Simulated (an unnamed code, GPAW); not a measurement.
**C(111) with CH2F on 25 % of the top atoms and H on the rest: bands and core levels**

Wanted: the XPS lines and the band structure of C(111) with CH2F on 25 % of the top atoms and H on the rest.

Main program and level: the unnamed code and GPAW 26.7.0; DFT, PBE, plane-wave PAW, default files, scalar-relativistic, in the first sound run; inputs show where later runs differ.

## 1. The starting structure

The cell holds 35 atoms: 1 F, 9 H and 25 C. Cell: a = 5.044 Å, b = 5.044 Å, c = 21.668 Å, α = 90.0°, β = 90.0°, γ = 60.0°. It derives from C. How the cell was made: terminated face; group: CH2F; share of top atoms: 0.25; rest: H; oxygen in back bonds: 0; lower face: H. Regions: ad, 7 atoms (1 C, 1 F and 5 H); L1, 4 atoms (4 C); L2, 4 atoms (4 C); L3, 4 atoms (4 C); mid, 4 atoms (4 C); rest, 12 atoms (8 C and 4 H). Vacuum lies along c.

## 2. Relaxation

Levels and vacuum steps follow bond lengths, so the atoms are relaxed first. 12 atoms are held to stand for the bulk. A dipole correction cancels the field between unlike faces.

Contents of input.yaml:

```yaml
crystal:
  lattice:
    - [5.044499777, 0.0, 0.0]
    - [2.5222498885, 4.3686649563, 0.0]
    - [0.0, 0.0, 21.6679089229]
  atoms:
    - { symbol: F, position: [5.7994e-05, 0.254204333, 0.676941599] }
    - { symbol: H, position: [0.794347229, 4.5744e-05, 0.672933829] }
    - { symbol: H, position: [0.205607609, 0.79434781, 0.672933829] }
    - { symbol: C, position: [0.0, 0.0, 0.655977878] }
    - { symbol: H, position: [0.5, 0.0, 0.635209838] }
    - { symbol: H, position: [0.0, 0.5, 0.635209838] }
    - { symbol: H, position: [0.5, 0.5, 0.635209838] }
    - { symbol: C, position: [0.0, 0.0, 0.588135614] }
    - { symbol: C, position: [0.5, 0.0, 0.588135614] }
    - { symbol: C, position: [0.0, 0.5, 0.588135614] }
    - { symbol: C, position: [0.5, 0.5, 0.588135614] }
    - { symbol: C, position: [0.833333333, 0.333333333, 0.564374572] }
    - { symbol: C, position: [0.333333333, 0.333333333, 0.564374572] }
    - { symbol: C, position: [0.833333333, 0.833333333, 0.564374572] }
    - { symbol: C, position: [0.333333333, 0.833333333, 0.564374572] }
    - { symbol: C, position: [0.833333333, 0.333333333, 0.493091445] }
    - { symbol: C, position: [0.333333333, 0.333333333, 0.493091445] }
    - { symbol: C, position: [0.833333333, 0.833333333, 0.493091445] }
    - { symbol: C, position: [0.333333333, 0.833333333, 0.493091445] }
    - { symbol: C, position: [0.166666667, 0.166666667, 0.469330402] }
    - { symbol: C, position: [0.666666667, 0.166666667, 0.469330402] }
    - { symbol: C, position: [0.166666667, 0.666666667, 0.469330402] }
    - { symbol: C, position: [0.666666667, 0.666666667, 0.469330402] }
    - { symbol: C, position: [0.166666667, 0.166666667, 0.398047275] }
    - { symbol: C, position: [0.666666667, 0.166666667, 0.398047275] }
    - { symbol: C, position: [0.166666667, 0.666666667, 0.398047275] }
    - { symbol: C, position: [0.666666667, 0.666666667, 0.398047275] }
    - { symbol: C, position: [0.0, 0.0, 0.374286233] }
    - { symbol: C, position: [0.5, 0.0, 0.374286233] }
    - { symbol: C, position: [0.0, 0.5, 0.374286233] }
    - { symbol: C, position: [0.5, 0.5, 0.374286233] }
    - { symbol: H, position: [0.0, 0.0, 0.323058401] }
    - { symbol: H, position: [0.5, 0.0, 0.323058401] }
    - { symbol: H, position: [0.0, 0.5, 0.323058401] }
    - { symbol: H, position: [0.5, 0.5, 0.323058401] }
kpoints:
  mp_grid: { grid: [6, 6, 1] }
scf:
  occupations: { method: fermi_dirac, width: 0.02 }
  n_extra_bands: 25
hamiltonian:
  xc: pbe
  pseudopotentials: { kind: paw }
output:
  forces: true
  write_potential: true
  volumetric_format: []
efield:
  axis: 3
  dipole_correction: true
relax:
  f_tol: 0.03
  max_steps: 70
  constraints: [{ sites: [23, 24, 25, 26, 27, 28, 29, 30, 31, 32, 33, 34] }]
```

Command:

```console
$ dft run input.yaml --threads 8 --pin off --max-ram 24576MiB --backend cpu --events-out ev --progress --plain --runs-dir out
```

Numbers of over 12 decimals in the logs are rounded to 6 here.

The program printed:

```text
scf.n_extra_bands = 25 over 58 filled bands (N_el = 116.0): the run solves 83 bands
Engine: dft, aarch64-unknown-linux-gnu
Pseudopotentials: kind: paw
Pseudopotential: F, paw, valence charge 7, recommended cutoff 420 eV (normal), F.paw
Pseudopotential: H, paw, valence charge 1, recommended cutoff 420 eV (normal), H.paw
Pseudopotential: C, paw, valence charge 4, recommended cutoff 420 eV (normal), C.paw
Functional definition: PBE
  parameter kappa = 0.804
  parameter beta = 0.066725
  exchange = pbe_x(kappa = kappa, mu = beta*pi^2/3)
  correlation = pbe_c(beta = beta)
Crystal: 35 atoms, lattice volume = 477.512 Å³
Basis set: ecut = 420 eV, 9415 PW (Γ), exchange–correlation on 72×72×300 points (8 copies of the dense FFT grid, shifted against one another)
Bands: 83, of which v1, the nominal top of the filled ones, is band 58 counted from 1 (57 counted from 0)
Symmetry: 1 space group operations
Space group: P1 (ITA 1), of the structure as read, at distance tolerance 7.8e-5 Å
k-points: 20 of 36 (time reversal used)
Non-local potential: F, projectors of the file, l = 0: 2, l = 1: 2, l = 2: 1
Non-local potential: H, projectors of the file, l = 0: 2, l = 1: 1
Non-local potential: C, projectors of the file, l = 0: 2, l = 1: 2, l = 2: 1
PAW form: soft (Blöchl's): semilocal exchange-correlation on the pseudo side does not see the compensation charge
PAW one-centre angular grid: F, 110 points (default); XC on 64 Gauss nodes
PAW one-centre angular grid: H, 110 points (default); XC on 64 Gauss nodes
PAW one-centre angular grid: C, 110 points (default); XC on 64 Gauss nodes
Initial density: superposition of atomic densities (neutral atoms: chi_scale 0, normalization atom), corrected by the library's trained network
Initial wavefunctions: pseudopotential atomic-orbital guess
Functional: x = pbe(κ = 0.804, μ = 0.219515), c = pbe(β = 0.066725)
SCF iter   1: F=—  HF=-7221.748162 eV  |F-HF|=—  |Δ(HF+E_count)|=         —  Δρ=4.48e-3  dr2=2.22e-1  ethr=1.77e-3  p=0.024 e·Å  D=9.07e-3 V/Å  ΔV_dip=-0.20 eV  dr2_dipole=8.38e-3  V_vac-E_F(+/−)=2.75/2.95 eV  ⟨swp⟩=15.8  Hψ=13490  notcnv=0  defer=204
efield: sawtooth ramp at fractional position 0.9500 (placed from the atoms, in the widest stretch of the axis that holds none; the zero of the levels goes with the place), width 0.1000; the density the first Hamiltonian is built on has a dipole p = 0.024 e·Å; the dipole correction subtracts the counter field D = 9.07e-3 V/Å, which shifts the + side's vacuum level by -0.20 eV against the − side's; the planar-averaged density in the ramp window peaks in size at 1.3e-4 e/Å³
preconditioner: auto → Resta (q_TF=auto, 2.155 Å⁻¹)  ε∞=2.4  [insulator: Δε(μ)=3.284 eV  Ē_g=15.588 eV  σ=0.020 eV  W_gap=1.00  n_scr=80 (ndim 8)  ℏωp=18.3 eV  f_vac=0.561  D(μ)=0.00/eV (n_scr^D=0)  ε∞_Penn≈2.4  vacuum switching on, ρ_ref=1.8e-2 e/Å³]
SCF iter   2: F=—  HF=-7221.703417 eV  |F-HF|=—  |Δ(HF+E_count)|=   4.47e-2  Δρ=2.84e-3  dr2=3.28e-2  ethr=1.91e-4  p=-0.029 e·Å  D=-1.10e-2 V/Å  ΔV_dip=0.24 eV  dr2_dipole=1.15e-3  V_vac-E_F(+/−)=2.71/2.48 eV  ⟨swp⟩=3.1  Hψ=2763  notcnv=0  defer=387
SCF iter   3: F=—  HF=-7221.700516 eV  |F-HF|=—  |Δ(HF+E_count)|=   2.90e-3  Δρ=1.13e-3  dr2=6.11e-3  ethr=2.82e-5  p=-0.010 e·Å  D=-3.85e-3 V/Å  ΔV_dip=0.08 eV  dr2_dipole=1.42e-4  V_vac-E_F(+/−)=2.47/2.38 eV  ⟨swp⟩=3.6  Hψ=2311  notcnv=0  defer=387
SCF iter   4: F=—  HF=-7221.700629 eV  |F-HF|=—  |Δ(HF+E_count)|=   1.13e-4  Δρ=2.50e-4  dr2=3.85e-4  ethr=5.27e-6  p=-0.019 e·Å  D=-7.13e-3 V/Å  ΔV_dip=0.15 eV  dr2_dipole=6.13e-5  V_vac-E_F(+/−)=2.40/2.25 eV  ⟨swp⟩=3.6  Hψ=3030  notcnv=0  defer=387
SCF iter   5: F=—  HF=-7221.700623 eV  |F-HF|=—  |Δ(HF+E_count)|=   6.34e-6  Δρ=8.65e-5  dr2=4.55e-5  ethr=3.32e-7  p=-0.015 e·Å  D=-5.54e-3 V/Å  ΔV_dip=0.12 eV  dr2_dipole=5.03e-6  V_vac-E_F(+/−)=2.37/2.25 eV  ⟨swp⟩=3.1  Hψ=2778  notcnv=0  defer=387
SCF iter   6: F=-7221.700634 eV  HF=-7221.700633 eV  |F-HF|=6.94e-7  |Δ(HF+E_count)|=   9.99e-6  Δρ=2.66e-5  dr2=2.68e-6  ethr=1.94e-8  p=-0.015 e·Å  D=-5.83e-3 V/Å  ΔV_dip=0.13 eV  dr2_dipole=7.12e-9  V_vac-E_F(+/−)=2.37/2.25 eV  ⟨swp⟩=12.0  Hψ=15579  notcnv=0
SCF 1 converged in 6 iterations: F = -7221.700634 eV  dr2 = 2.68e-6
  greatest PAW one-centre occupation: 0.934 electrons in one spin orbital (limit 2), on the F atom at site 0 (counted from 0), in its partial waves of l = 0
relax step   1: F+E_penalty+E_count = -7221.70063372 eV  Δ(F+E_penalty+E_count) = +0.000e0 eV  max|allowed force component| = 4.316e0 eV/Å  Δτ_max = 0.0000 Å  (6 SCF iters, dr2 threshold 2.25e-5 eV, accepted)
Initial density: handed on by an earlier stage of this run
Initial wavefunctions: those handed on with the density
iter 1 solved again at ethr=2.33e-4 eV; its pass at ethr=3.10e-3 eV (dr2=2.70e-1 eV) is discarded
SCF iter   1: F=—  HF=-7222.696664 eV  |F-HF|=—  |Δ(HF+E_count)|=         —  Δρ=1.24e-2  dr2=2.60e-1  ethr=2.33e-4  p=-0.015 e·Å  D=-5.83e-3 V/Å  ΔV_dip=0.13 eV  dr2_dipole=8.36e-4  V_vac-E_F(+/−)=2.41/2.28 eV  ⟨swp⟩=2.0  Hψ=6288  notcnv=0  defer=394
efield: sawtooth ramp at fractional position 0.9500 (handed on by an earlier solve), width 0.1000; the density the first Hamiltonian is built on has a dipole p = -0.015 e·Å; the dipole correction subtracts the counter field D = -5.83e-3 V/Å, which shifts the + side's vacuum level by +0.13 eV against the − side's; the planar-averaged density in the ramp window peaks in size at 2.0e-6 e/Å³
preconditioner: auto → Resta (q_TF=auto, 2.155 Å⁻¹)  ε∞=2.4  [insulator: Δε(μ)=2.849 eV  Ē_g=15.308 eV  σ=0.020 eV  W_gap=1.00  n_scr=80 (ndim 8)  ℏωp=18.3 eV  f_vac=0.561  D(μ)=0.00/eV (n_scr^D=0)  ε∞_Penn≈2.4  vacuum switching on, ρ_ref=1.7e-2 e/Å³]
SCF iter   2: F=—  HF=-7222.659979 eV  |F-HF|=—  |Δ(HF+E_count)|=   3.67e-2  Δρ=6.01e-3  dr2=4.22e-2  ethr=2.24e-4  p=-0.034 e·Å  D=-1.27e-2 V/Å  ΔV_dip=0.28 eV  dr2_dipole=8.53e-4  V_vac-E_F(+/−)=2.54/2.26 eV  ⟨swp⟩=3.0  Hψ=2299  notcnv=0  defer=394
SCF iter   3: F=—  HF=-7222.660980 eV  |F-HF|=—  |Δ(HF+E_count)|=   1.00e-3  Δρ=1.45e-3  dr2=4.74e-3  ethr=3.63e-5  p=-0.059 e·Å  D=-2.22e-2 V/Å  ΔV_dip=0.48 eV  dr2_dipole=2.12e-4  V_vac-E_F(+/−)=2.73/2.25 eV  ⟨swp⟩=3.0  Hψ=3015  notcnv=0  defer=394
SCF iter   4: F=—  HF=-7222.660593 eV  |F-HF|=—  |Δ(HF+E_count)|=   3.87e-4  Δρ=3.28e-4  dr2=2.16e-4  ethr=4.09e-6  p=-0.052 e·Å  D=-1.98e-2 V/Å  ΔV_dip=0.43 eV  dr2_dipole=3.77e-7  V_vac-E_F(+/−)=2.69/2.26 eV  ⟨swp⟩=2.2  Hψ=2535  notcnv=0  defer=394
[...]
efield: sawtooth ramp at fractional position 0.9500 (handed on by an earlier solve), width 0.1000; the density the first Hamiltonian is built on has a dipole p = -0.105 e·Å; the dipole correction subtracts the counter field D = -3.97e-2 V/Å, which shifts the + side's vacuum level by +0.86 eV against the − side's; the planar-averaged density in the ramp window peaks in size at 4.9e-6 e/Å³
SCF iter   2: F=-7222.920217 eV  HF=-7222.920217 eV  |F-HF|=1.43e-8  |Δ(HF+E_count)|=   8.10e-6  Δρ=4.11e-6  dr2=4.38e-8  ethr=8.62e-11  p=-0.105 e·Å  D=-3.97e-2 V/Å  ΔV_dip=0.86 eV  dr2_dipole=3.65e-11  V_vac-E_F(+/−)=3.11/2.25 eV  ⟨swp⟩=8.0  Hψ=11981  notcnv=0
SCF 7 converged in 2 iterations: F = -7222.920217 eV  dr2 = 4.38e-8
relax step   7: F+E_penalty+E_count = -7222.92021729 eV  Δ(F+E_penalty+E_count) = -8.183e-8 eV  max|allowed force component| = 1.499e-2 eV/Å  Δτ_max = 0.0000 Å  (2 SCF iters, accepted)
NSCF: frozen V_eff on 20 k-points
the band table was solved once a step of the walk had ended and its energy, with any forces and stress, was formed, with the checks that follow a solve (12658 applications of the Hamiltonian). They found nothing against the state; the energy, forces and stress were not computed again (output.eigenvalues in the input reference)
WARN: The output density's exchange-correlation potential varies sharply where the density is thin. Do not read a vacuum level from v_tot or v_xc, or from such a field of the output density. On a cell that repeats whose density bears no net charge and no dipole along the vacuum's axis use v_es (v_loc + v_h of the components); under efield.dipole_correction with no amplitude use v_es + v_field, which holds any externa [...]
SCF converged after 2 iterations
Free energy (F): -7222.920217 eV
Harris-Foulkes:  -7222.920217 eV  (|F-HF|=1.43e-8)
Internal energy: -7222.920217 eV  (E = F + TS)
E sigma→0 (E₀):  -7222.920217 eV
Fermi energy:    2.895107 eV
Dipole field:    D = -0.039661 V/Å  (p = -0.104660 e·Å, saw-weighted, corrected)
Work function:   Φ+ = 3.1133 eV   Φ− = 2.2537 eV
Levels:          The Fermi level and band energies are counted from a zero that moves with the ramp; work functions are not
--- Per-component energies (eV) ---
  E_band       = -823.476410
  E_kinetic    = 2633.072892
  E_local      = -84082.470323  (includes V_loc(G=0)·N_el)
  E_nonlocal   = 756.295351
  E_hartree    = 40912.033009
  E_xc         = -1376.762308
  E_vxc        = -1715.692091  (∫ρ·V_xc dr)
  E_paw        = -2686.226458  (= ΣΔE_a)
  E_vpaw       = -238.991960  (= ΣTr[D̂ρ^β])
  E_aug_tail   = -0.010172  (compensation charges beyond the density's cutoff)
  E_efield     = 0.002075  (sawtooth field / dipole correction)
  E_vefield    = 0.255551  (∫n·V_field dr)
  E_ewald      = 36621.145715
  E_smearing   = -0.000000  (= −TS)
  E_closure    = -0.000000  (closes the sum)
  Σ components = -7222.920217   (vs F -7222.920217, Δ=0.00e0)
--- Forces (eV/Å), atoms counted from 1 ---
  atom   1  F     -0.00325240    -0.00594960    -0.00892554
  atom   2  H      0.00347748    -0.00276796    -0.00217931
  atom   3  H      0.00156983    -0.00540434    -0.00203468
  atom   4  C      0.01498700     0.00838745     0.00781377
  atom   5  H     -0.00487965    -0.00235577    -0.00171052
  atom   6  H      0.00007806    -0.00148936    -0.00160274
  atom   7  H     -0.00393330     0.00319800     0.00426467
  atom   8  C      0.00062769     0.00050723     0.01042106
  atom   9  C     -0.01004803    -0.00040038    -0.00527562
  atom  10  C      0.00433463    -0.00024971     0.00269067
  atom  11  C     -0.00558642     0.00575505    -0.00151630
  atom  12  C     -0.00106702    -0.00631954    -0.00376215
  atom  13  C     -0.00162808     0.00230646    -0.00032974
  atom  14  C      0.00882289    -0.00257376    -0.00688436
  atom  15  C     -0.00698832     0.00142995     0.00102424
  atom  16  C      0.00071201     0.00778031     0.00366457
  atom  17  C      0.00177299    -0.00126317     0.00260102
  atom  18  C     -0.00296388     0.00283077     0.00601748
  atom  19  C      0.00604134     0.00199944     0.00376985
  atom  20  C     -0.00268831    -0.00162471    -0.00415232
  atom  21  C     -0.00008980    -0.00204683    -0.00795662
  atom  22  C     -0.00143011    -0.00094198    -0.00443116
  atom  23  C      0.00006543    -0.00092443    -0.01025068
  atom  24  C     -0.03126558    -0.03016390    -0.92118437
  atom  25  C      0.04676843    -0.00147150    -0.94243943
  atom  26  C     -0.01503159     0.04485041    -0.93423946
  atom  27  C      0.00131279    -0.01209720    -0.75270861
  atom  28  C     -0.00004265     0.00042198     0.73858003
  atom  29  C     -0.00030614     0.00019242     0.80119506
  atom  30  C      0.00037668    -0.00020993     0.79601396
  atom  31  C      0.00023798    -0.00121698     0.79323788
  atom  32  H      0.00037593     0.00014697     0.10718724
  atom  33  H      0.00121948    -0.00359159     0.11129737
  atom  34  H     -0.00280770    -0.00008567     0.11081535
  atom  35  H      0.00133671     0.00330225     0.11093834
  max |Σ_I F_I| component: 1.08e-4 eV/Å
--- Band table (eV; the first three rows and the last of 20) ---
  k-point 0: bands = [... 54 lower, 0.3689, 0.3808, 1.4278, 1.4337, 4.3454, 4.8121, 5.8213, 6.5162, ... 21 higher]
  k-point 1: bands = [... 54 lower, 0.0691, 0.1603, 0.7154, 1.1738, 4.5098, 4.9627, 6.0090, 6.6159, ... 21 higher]
  k-point 2: bands = [... 54 lower, -0.8997, -0.6654, -0.0162, 0.5191, 4.9924, 5.3764, 6.4717, 6.5609, ... 21 higher]
  k-point 19: bands = [... 54 lower, -0.5169, -0.4674, -0.2563, -0.2439, 5.5942, 5.7445, 5.8032, 6.2040, ... 21 higher]
--- Relaxed structure (7 steps of the walk, 7 accepted, 0 SCFs on fresh bases) ---
  F+E_penalty+E_count = -7222.92021729 eV   max|allowed force component| = 1.499e-2 eV/Å
  atoms:
    - { symbol: F, position: [0.00126134, 0.214685, 0.697323] }
    - { symbol: H, position: [0.794668, -0.025180, 0.679022] }
    - { symbol: H, position: [0.197525, 0.768275, 0.679271] }
    - { symbol: C, position: [-0.00184837, -0.022244, 0.662732] }
    - { symbol: H, position: [0.488609, 0.00405438, 0.637442] }
    - { symbol: H, position: [0.00231212, 0.501512, 0.637108] }
    - { symbol: H, position: [0.507455, 0.491796, 0.637543] }
    - { symbol: C, position: [0.000492482, 0.000382393, 0.590443] }
    - { symbol: C, position: [0.497770, 0.000719079, 0.586705] }
    - { symbol: C, position: [0.000285447, 0.501965, 0.586706] }
    - { symbol: C, position: [0.501693, 0.498268, 0.586811] }
    - { symbol: C, position: [0.834579, 0.332873, 0.565190] }
    - { symbol: C, position: [0.333165, 0.333693, 0.563981] }
    - { symbol: C, position: [0.832349, 0.834787, 0.564904] }
    - { symbol: C, position: [0.332972, 0.832718, 0.564979] }
    - { symbol: C, position: [0.834527, 0.331639, 0.493353] }
    - { symbol: C, position: [0.333405, 0.333421, 0.492806] }
    - { symbol: C, position: [0.833423, 0.834767, 0.493257] }
    - { symbol: C, position: [0.332014, 0.833486, 0.493280] }
    - { symbol: C, position: [0.166818, 0.166358, 0.469331] }
    - { symbol: C, position: [0.666824, 0.166817, 0.469275] }
    - { symbol: C, position: [0.166360, 0.666916, 0.469300] }
    - { symbol: C, position: [0.666713, 0.666549, 0.469781] }
    - { symbol: C, position: [0.166667, 0.166666667, 0.398047] }
    - { symbol: C, position: [0.666667, 0.166666667, 0.398047] }
    - { symbol: C, position: [0.166667, 0.666666667, 0.398047] }
    - { symbol: C, position: [0.666667, 0.666666667, 0.398047] }
    - { symbol: C, position: [0.0, 0.0, 0.374286] }
    - { symbol: C, position: [0.5, 0.0, 0.374286] }
    - { symbol: C, position: [0.0, 0.5, 0.374286] }
    - { symbol: C, position: [0.5, 0.5, 0.374286] }
    - { symbol: H, position: [0.0, 0.0, 0.323058] }
    - { symbol: H, position: [0.5, 0.0, 0.323058] }
    - { symbol: H, position: [0.0, 0.5, 0.323058] }
    - { symbol: H, position: [0.5, 0.5, 0.323058] }
```

Wall time 75 s (8 threads of Arm Neoverse V1, shared host); peak memory 2 GiB; 9.8 min of CPU time.

Relaxation path:

| step | energy less that of the first step (eV) | largest force component (eV/Å) |
| --- | --- | --- |
| 1 | 0.0000 | 4.3162 |
| 2 | -0.9600 | 1.5952 |
| 3 | -1.1993 | 0.2832 |
| 4 | -1.2185 | 0.1578 |
| 5 | -1.2194 | 0.0767 |
| 6 | -1.2196 | 0.0152 |
| 7 | -1.2196 | 0.0150 |

The atoms that moved most (Å):

| atom | dx | dy | dz | length |
| --- | --- | --- | --- | --- |
| F1 | -0.094 | -0.173 | 0.442 | 0.483 |
| H3 | -0.107 | -0.114 | 0.137 | 0.208 |
| C4 | -0.065 | -0.097 | 0.146 | 0.187 |
| H2 | -0.062 | -0.110 | 0.132 | 0.183 |
| H5 | -0.047 | 0.018 | 0.048 | 0.070 |
| H7 | 0.017 | -0.036 | 0.051 | 0.064 |
| C8 | 0.003 | 0.002 | 0.050 | 0.050 |
| H6 | 0.015 | 0.007 | 0.041 | 0.044 |

This step gave:

```
free energy                                                         : -7222.9202 eV
Fermi energy                                                        : 2.895 eV
symmetry operations                                                 : 1
gap on the k-mesh                                                   : 2.912 eV
ionisation potential, upper face                                    : 4.575 eV
upper vacuum level less the lowest empty level (Kohn–Sham affinity) : 1.663 eV
ionisation potential, lower face                                    : 3.715 eV
```

The relaxation ends 35 meV an atom lower, with a largest force component of 0.015 eV/Å on the free atoms.

(Continued in part 2 of 4.)

[Logs are printed without paths, hosts, clocks, repeated set-up lines and the standing remarks that a program may print on its own settings, such as how far it seeks lower states.]

[Hosts, paths, dates, database ids (printed as entryN), source tags and the programs' standing remarks are cut or masked in the printed files.]

[Maps of the electrostatic potential energy from the unnamed code leave out the sawtooth potential of an applied field or a dipole correction, so their vacuum need not be flat; work functions include it.]
